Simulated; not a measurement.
**How settings move the G0W0 gap of ZnSiP2 (ordering on zincblende)**

ZnSiP2, ordered on the zincblende lattice (P-4m2) with 4 atoms a cell, relaxed with r2SCAN; one-shot G0W0 without spin-orbit coupling. Simulation only: spin-unpolarised, and no claim that this is the phase found in nature.

```xyz
4
Lattice="3.7218 0.0000 0.0000 0.0000 3.7218 0.0000 0.0000 0.0000 5.4480" Properties=species:S:1:pos:R:3 pbc="T T T"
Zn    0.0000    0.0000    0.0000
P     0.0000    1.8609    1.4041
Si    1.8609    1.8609    2.7240
P     1.8609    0.0000    4.0439
```

Gaps are read over the mesh points alone. G0W0 values are finite-basis, finite-mesh values.
```csv
start,potentials,frequency model,mesh,empty bands,screening cutoff (eV),Kohn-Sham gap (eV),G0W0 gap (eV),rough cost
PBE,PAW,contour deformation,4×4×2,122,80,0.79,1.30,40 core-seconds
PBE,PAW,contour deformation,4×4×2,283,140,0.79,1.37,3 core-minutes
PBE,PAW,contour deformation,4×4×2,521,210,0.79,1.40,12 core-minutes
HSE06,PAW,contour deformation,4×4×2,283,140,1.48,1.69,6 core-minutes
LDA,PAW,contour deformation,4×4×2,283,140,0.71,1.31,2.5 core-minutes
r2SCAN,PAW,contour deformation,4×4×2,283,140,1.01,1.51,3 core-minutes
PBE,PAW,Godby-Needs pole,4×4×2,283,140,0.79,1.35,2.4 core-minutes
PBE,PAW,contour deformation,6×6×4,122,80,0.78,1.34,4 core-minutes
PBE,norm-conserving,contour deformation,4×4×2,283,140,0.79,1.35,6 core-minutes
```

G0W0 moves the gap on the mesh from 0.79 eV (PBE) to 1.40 eV (direct at Γ). Renormalisation factors Z lie between 0.73 and 0.78.

Raising bands and cutoff together moves the gap by +0.07 eV (80 to 140 eV), then +0.03 eV (140 to 210 eV); the last step is small, which bounds nothing strictly. Starting from HSE06 (1.48 eV against PBE's 0.79 eV) gives 1.69 eV, +0.32 eV from G0W0@PBE at the same screening cutoff. Starting from LDA (0.71 eV against PBE's 0.79 eV) gives 1.31 eV, -0.06 eV from G0W0@PBE at the same screening cutoff. Starting from r2SCAN (1.01 eV against PBE's 0.79 eV) gives 1.51 eV, +0.14 eV from G0W0@PBE at the same screening cutoff. The Godby-Needs plasmon pole differs from contour deformation by -0.02 eV. A 6×6×4 mesh in place of 4×4×2 changes the opening over PBE by +0.05 eV (the gap on the mesh by +0.04 eV). Norm-conserving potentials (wave cutoff 1143 eV against 420 eV) shift the quasiparticle gap by -0.02 eV and the PBE gap by 0.00 eV. r2SCAN runs take a wave cutoff of 500 eV.

With a shallow d shell on the cation, G0W0 converges slowly in bands and cutoff, so these values are in doubt.

Hardware used for the timed runs behind this: 2 threads of Arm Neoverse V2. The hosts were shared, and the program was a development build.
